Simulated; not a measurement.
**CaAl₂Ge₂: rattling a relaxed structure**

The structure comes from a generated guess, relaxed at this level; another structure or a mixture of phases may lie lower.

Method: DFT PBE, scalar-relativistic, plane waves, PAW. Plane waves to 420 eV, a k mesh through Γ of 6×6×6 on the computed 10-atom cell and Gaussian smearing (0.10 eV); no spin polarisation.

The cell below (10 atoms, space group Fddd (No. 70)) is relaxed within its symmetry.

```
CELL_PARAMETERS angstrom
0.00000 4.96872 5.15976
4.44260 0.00000 5.15976
4.44260 4.96872 0.00000
ATOMIC_POSITIONS crystal
Ca 0.00000 0.00000 0.00000
Ca 0.25000 0.25000 0.25000
Al 0.64067 0.35933 0.64067
Al 0.35933 0.64067 0.35933
Al 0.89067 0.60933 0.89067
Al 0.60933 0.89067 0.60933
Ge 0.54135 0.54135 0.95865
Ge 0.70865 0.70865 0.29135
Ge 0.29135 0.29135 0.70865
Ge 0.95865 0.95865 0.54135
```

For the test it was strained at random (σ = 1.5 % a component), the atoms were moved at random (σ = 0.05 Å), and all was relaxed again on a coarse 4×4×4 mesh (in the run’s order of axes) with 0.20 eV smearing, with no symmetry imposed.

Question: Is the structure stable against such a distortion?

Answer: It returns, within 1 meV/atom of the unmoved cell on that mesh and with the same symmetry when read at 0.1 Å (P-1 at 0.01 Å, so small strains and shifts remain). No instability shows in this cell; modes of other wave vectors, which need another repeat, aren't tested.

Wall-clock times with 10 atoms in the input, where recorded: PBE single point, 6.9 s; PBE cell relaxation (2 runs), 69 to 93 s each. They ran on one thread of Intel Xeon 6975P-C (Granite Rapids). Launch command: `dft run input.yaml --threads 1 --pin off --max-ram 2560MiB --backend cpu --events-out ev --progress --plain --runs-dir out`. Each time covers all that its run computed. The hosts were shared, so the times are rough. The program was a development build.
